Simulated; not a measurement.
Method: DFT PBE, scalar-relativistic, plane waves, PAW. Settings: cutoff 420 eV, Γ-centred meshes spaced at most about 0.3 Å⁻¹, and about 0.25 Å⁻¹ or finer for metals (2π included), Gaussian smearing. No spin polarisation.

All energies are static (0 K, no zero-point motion).

Two forms of Ga₂SnTe₂ were relaxed alike.

A.

Space group P4/mmm (No. 123). a = 5.490 Å, b = 5.490 Å, c = 6.075 Å, α = 90.00°, β = 90.00°, γ = 90.00°
```csv
atom,site,symmetry,x,y,z
Ga,2e,mmm.,0.0000,0.5000,0.5000
Sn,1b,4/mmm,0.0000,0.0000,0.5000
Te,2h,4mm,0.5000,0.5000,0.2515
```

B.

Space group P6_3/mmc (No. 194). a = 4.072 Å, b = 4.072 Å, c = 20.833 Å, α = 90.00°, β = 90.00°, γ = 120.00°
```json
{"atom": "Ga", "site": "4f", "symmetry": "3m.", "x": "0.3333", "y": "0.6667", "z": "0.4081"}
{"atom": "Sn", "site": "2a", "symmetry": "-3m.", "x": "0.0000", "y": "0.0000", "z": "0.5000"}
{"atom": "Te", "site": "4f", "symmetry": "3m.", "x": "0.6667", "y": "0.3333", "z": "0.3396"}
```

Question: Which form is favoured at zero pressure, and by what margin per atom?

Answer: B is lower, by 209 meV/atom. A has space group P4/mmm (No. 123), 36.6 Å³/atom and no gap on its mesh; B has space group P6_3/mmc (No. 194), 29.9 Å³/atom and no gap. Counting Te atoms around Ga and Sn (those within 1.25 times the shortest such distance or 1.15 times the sum of covalent radii; the shortest distance is added where it is long for a bond), A has Ga 4 from 3.1 Å, Sn 8 from 4.2 Å and B has Ga 3, Sn 6 from 4.1 Å. A holds Te–Te chains (shortest 3.02 Å); in B the shortest Te–Te distance is 3.73 Å. Both come from invented guesses.

Weakly bound directions are ill-defined at this level, which has no dispersion term (P6_3/mmc), and this can change margins and order among such cells. Spin–orbit coupling, which can matter for Te, is left out. Cells relaxed within their symmetry can be saddle points.
